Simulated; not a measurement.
Sn started at a second open point in cubic perovskite CsSnBr3, 41 atoms, charge 0

All numbers come from an electronic-structure code (PAW, plane waves, no spin–orbit coupling) at the single k point (¼, ¼, ¼) without its symmetry partners. The atoms were relaxed with PBEsol in a fixed cell; other functionals are single points on those atoms unless said otherwise. The valence top and gap of the host come from its small cell on a dense mesh, with the band extrema sought between the mesh points, lined up by the mean potential, PBEsol gap 0.17 eV, r²SCAN gap 0.41 eV.

Cell: a = 11.500 Å, b = 11.500 Å, c = 11.500 Å, α = 90.00°, β = 90.00°, γ = 90.00°.

Nearest atoms after relaxation, from the placed atom (for vacancies from the middle of the vacant sites): Br at 3.10 Å, Br at 3.10 Å, Br at 3.10 Å, Br at 3.11 Å.

Chemical potentials μ are those of reference phases of the elements at zero temperature by the same functional (the usual solids, diamond for C, grey Sn, and the molecules H2, N2, O2, F2, Cl2, Br2 and S8).

| functional | E(defect) − E(host) − Σ nμ + q·E_VBM (eV) | monopole (eV) | alignment (eV) | formation energy at E_F = VBM (eV) | moment (μB) | wall time, shared host |
| --- | --- | --- | --- | --- | --- | --- |
| PBEsol | 2.90 | 0.00 | 0.00 | 2.90 | 0 (no spin) | 97 s on 7 threads of Neoverse-V2 (relaxation) |

(1) Estimate the formation energy and moment that r²SCAN gives on these atoms.

The charge may sit partly in a band of the host, at the cell's one k point and not at the band edge; then the formation energy is too high and the charge correction doesn't apply as it stands.

The runs had no spin polarisation though PBEsol leaves holes or close levels at the Fermi level; a state of higher spin may be lower.

All elements are taken at their own reference at once; growth conditions shift these energies, within the limits that competing phases set.

The ideal cubic host may itself distort, and that gain is in these energies.

One k point and a cell of this size can leave errors of several tenths of an eV in such numbers.

Results:

(1) 3.41 eV at E_F = VBM, moment 0 (no spin).
